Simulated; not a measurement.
## HfSi₂ in the ZrSi2-type structure

Method: PBE, scalar-relativistic; no spin polarisation; PAW, 420 eV, Γ-centred 8×8×8 mesh, 0.05 eV Gaussian smearing; PAW files: the program's generated set soft_2.

```
CELL_PARAMETERS angstrom
1.83622 -7.30505 0.00000
1.83622 7.30505 0.00000
0.00000 0.00000 3.66608
ATOMIC_POSITIONS crystal
Hf 0.60552 0.39448 0.25000
Hf 0.39448 0.60552 0.75000
Si 0.94591 0.05409 0.25000
Si 0.05409 0.94591 0.75000
Si 0.25002 0.74998 0.25000
Si 0.74998 0.25002 0.75000
```

The start was a prototype's sites filled with these elements; the Crystallography Open Database holds the compound in this structure.

The cell has space group Cmcm (read at 0.01 Å). In it the stress is -0.01, 0.01, 0.01, 0.00, 0.00, 0.00 GPa and the largest force component 0.001 eV/Å. Each change below starts from this cell, without further relaxation. Stress is in GPa, positive in compression, in the order xx, yy, zz, yz, xz, xy; energies are counted from the cell above and are free energies with the smearing's entropy, which match forces and stress in a metal.

Question: What happens when atom 4 (Si) is moved by 0.08 Å along y?

Answer: The energy changes by 24.5 meV per cell, and the force on it along the shift is -0.636 eV/Å (−F/u = 7.96 eV/Å²). Stress: -0.44, 1.10, 0.35, 0.00, 0.00, 0.00.
```tsv
atom	Fx (eV/Å)	Fy	Fz
Hf1	0.000	0.078	0.000
Hf2	0.000	0.167	0.000
Si3	0.000	0.304	0.000
Si4	0.000	-0.636	0.000
Si5	0.000	0.050	0.000
Si6	0.000	0.037	0.000
```
In a harmonic crystal the energy would rise by −½F·u = ½ × 7.96 × 0.08² eV = 25.5 meV, close to the run's value; the rest is anharmonic or numerical.

Question: What happens when atom 4 (Si) is moved by 0.02 Å along z?

Answer: The energy changes by 2.7 meV per cell, and the force on it along the shift is -0.268 eV/Å (−F/u = 13.42 eV/Å²). Stress: 0.00, 0.02, 0.02, 0.11, 0.00, 0.00.
| atom | Fx (eV/Å) | Fy | Fz |
| --- | --- | --- | --- |
| Hf1 | 0.000 | -0.002 | 0.156 |
| Hf2 | 0.000 | 0.000 | 0.015 |
| Si3 | 0.000 | 0.002 | 0.097 |
| Si4 | 0.000 | -0.001 | -0.268 |
| Si5 | 0.000 | 0.001 | -0.009 |
| Si6 | 0.000 | -0.001 | 0.011 |
In a harmonic crystal the energy would rise by −½F·u = ½ × 13.42 × 0.02² eV = 2.7 meV, which matches.

Question: What stress follows from an engineering strain of -2 % in xx, atoms carried along?

Answer: 5.34, 1.42, 1.85, 0.00, 0.00, 0.00 GPa; the energy changes by 32.1 meV per cell.
| atom | Fx (eV/Å) | Fy | Fz |
| --- | --- | --- | --- |
| Hf1 | 0.000 | -0.025 | 0.000 |
| Hf2 | 0.000 | 0.025 | 0.000 |
| Si3 | 0.000 | -0.085 | 0.000 |
| Si4 | 0.000 | 0.085 | 0.000 |
| Si5 | 0.000 | -0.056 | 0.000 |
| Si6 | 0.000 | 0.056 | 0.000 |
The change of the stress over the strain gives a clamped-atom stiffness of about 267 GPa for this component, a secant value that lies under the elastic constant in tension and over it in compression, by several per cent for each per cent of strain.
In a harmonic crystal the energy would rise by V(½Cε² − σ₀ε), with σ₀ the stress of the unstrained cell, = 32.7 meV, which matches.

Question: What stress follows from an engineering strain of -2 % in yz, atoms carried along?

Answer: -0.02, 0.14, 0.12, 2.03, 0.00, 0.00 GPa; the energy changes by 12.2 meV per cell.
```
atom  Fx (eV/Å)      Fy      Fz
 Hf1      0.000   0.006   0.095
 Hf2      0.000  -0.006  -0.095
 Si3      0.000   0.000   0.060
 Si4      0.000   0.000  -0.060
 Si5      0.000   0.011   0.053
 Si6      0.000  -0.011  -0.053
```
The change of the stress over the strain gives a clamped-atom stiffness of about 101 GPa for this component.
In a harmonic crystal the energy would rise by V(½Cε² − σ₀ε), with σ₀ the stress of the unstrained cell, = 12.4 meV, which matches.

Question: All atoms and the cell are disturbed at random:
```
CELL_PARAMETERS angstrom
1.78568 -7.24757 -0.04815
1.83966 7.26114 0.03193
-0.01619 0.02009 3.68087
ATOMIC_POSITIONS crystal
Hf 0.60511 0.38358 0.27127
Hf 0.38681 0.61751 0.73183
Si 0.91041 0.03710 0.23880
Si 0.09300 0.96000 0.79025
Si 0.22843 0.72279 0.22884
Si 0.77624 0.27902 0.73900
```
Give the energy change, the stress and the forces.

Answer: 830.9 meV per cell; stress 6.80, 5.57, 4.86, -2.82, 2.23, -3.78 GPa.
```tsv
atom	Fx (eV/Å)	Fy	Fz
Hf1	1.035	1.485	0.136
Hf2	-0.539	-2.417	0.346
Si3	1.078	-1.152	0.200
Si4	-1.343	1.301	-1.173
Si5	0.795	0.709	0.274
Si6	-1.026	0.074	0.217
```

Question: All atoms and the cell are disturbed at random:
```
CELL_PARAMETERS angstrom
1.80393 -7.36458 0.14583
1.82023 7.36868 -0.14249
0.00334 -0.07235 3.70021
ATOMIC_POSITIONS crystal
Hf 0.59996 0.40243 0.25545
Hf 0.41399 0.61407 0.72036
Si 0.97541 0.08330 0.24855
Si 0.05537 0.94102 0.77074
Si 0.24321 0.74837 0.24686
Si 0.71205 0.21080 0.75804
```
Give the energy change, the stress and the forces.

Answer: 403.6 meV per cell; stress 4.76, -2.75, 0.42, 3.50, -0.28, 0.12 GPa.
```
atom  Fx (eV/Å)      Fy      Fz
 Hf1     -0.051  -1.434   0.473
 Hf2      0.029   1.270   1.303
 Si3     -0.731  -0.135  -0.637
 Si4      0.193   0.329  -0.922
 Si5     -0.257  -0.260   0.067
 Si6      0.816   0.231  -0.284
```

No spin–orbit coupling, a notable omission for heavy elements.

Cost: 7 timed runs behind this (PBE single point; inputs of 6 atoms) took 3.2 to 28 s of wall time each (median 8 s), on 4 threads of Intel Xeon 6975P-C (Granite Rapids). Launch command: `dft run input.yaml --threads 4 --pin off --max-ram 7168MiB --backend cpu --events-out ev --progress --plain --runs-dir out`. The hosts were shared, so the times are rough. The program was a development build.
